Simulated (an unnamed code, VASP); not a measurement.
**Two plane-wave programs on LaH2**

POSCAR

```
LaH2
1.0
    0.0000000000      3.7191590000      3.7191590000
    3.7191590000      0.0000000000      3.7191590000
    3.7191590000      3.7191590000      0.0000000000
La H
2 4
Direct
    0.0000000000      0.0000000000      0.0000000000
    0.2500000000      0.2500000000      0.2500000000
    0.6250000000      0.6250000000      0.6250000000
    0.1250000000      0.6250000000      0.6250000000
    0.6250000000      0.6250000000      0.1250000000
    0.6250000000      0.1250000000      0.6250000000
```

The input INCAR.step1:

```
  ALGO = Normal
  EDIFF = 1E-4
  ENCUT = 520
  GGA = PE
  ISMEAR = -1
  LASPH = T
  LCHARG = F
  LREAL = F
  LWAVE = T
  NBANDS = 22
  NELM = 100
  PREC = Accurate
  SIGMA = 0.0608
```

Contents of INCAR.step2:

```
  ALGO = Normal
  EDIFF = 1E-6
  ENCUT = 520
  ISIF = 2
  ISMEAR = -1
  ISTART = 1
  LASPH = T
  LCHARG = F
  LMIXTAU = T
  LREAL = F
  LWAVE = F
  METAGGA = R2SCAN
  NBANDS = 22
  NELM = 100
  PREC = Accurate
  SIGMA = 0.0608
```

Contents of KPOINTS:

```
k-points
0
Gamma
  4 4 4
```

Input for the unnamed code:

```yaml
crystal:
  lattice:
    - [0.0, 3.719159, 3.719159]
    - [3.719159, 0.0, 3.719159]
    - [3.719159, 3.719159, 0.0]
  atoms:
    - { symbol: La, position: [0.0, 0.0, 0.0] }
    - { symbol: La, position: [0.25, 0.25, 0.25] }
    - { symbol: H, position: [0.625, 0.625, 0.625] }
    - { symbol: H, position: [0.125, 0.625, 0.625] }
    - { symbol: H, position: [0.625, 0.625, 0.125] }
    - { symbol: H, position: [0.625, 0.125, 0.625] }
  symmetry: { tolerance: 0.0003 }
kpoints:
  mp_grid: { grid: [4, 4, 4], shift: [0, 0, 0] }
magnetization:
  spin_polarized: false
scf:
  occupations: { method: fermi_dirac, width: 0.0608 }
hamiltonian:
  pseudopotentials: { kind: paw }
  xc: r2scan
basis:
  ecutwfc: 500
output:
  forces: true
  stress: true
  eigenvalues: true
```

The cell was built by a generator and needn't be a form met in nature.

Alike in both runs: task single point; functional r2SCAN; k mesh 4 × 4 × 4; occupations fermi-dirac, width 0.0608 eV; no spin polarisation.

|  | VASP | unnamed code |
| --- | --- | --- |
| version | VASP 6.6.1 | unnamed code |
| potentials or method | VASP PAW PBE potentials, release 64 (La, H) | PAW plane waves |
| plane-wave cutoff (eV) | 520 | 500 |
| valence electrons in the cell | 26 | 26 |

|  | VASP | unnamed code | unnamed code less VASP |
| --- | --- | --- | --- |
| gap on the k mesh at the Fermi level (eV) | none | none | - |
| pressure (GPa) | -9.1 | -9.0 | +0.05 |

A gap of «none» marks a metal or a gap that the smearing closes. The functional is the same, so the differences come from potentials, cutoffs and numerics.

Caveats: the k mesh is coarse (spacing up to 0.37 Å⁻¹), so the values aren't converged; the PAW data sets were made with another functional, which shifts forces and pressure a little (VASP). The runs have no spin-orbit coupling, so splittings on La are missing.

How long it took:

- unnamed code: 2.5 s of wall time on 1 thread of an Intel Xeon 6975P-C (Granite Rapids), started by `dft run input.yaml --threads 1 --pin off --max-ram 2560MiB --backend cpu --events-out ev --progress --plain --runs-dir out`.

Each run was timed once on a host shared with other jobs, which can slow it. A time includes anything else that the run computed. The unnamed code was a development build.
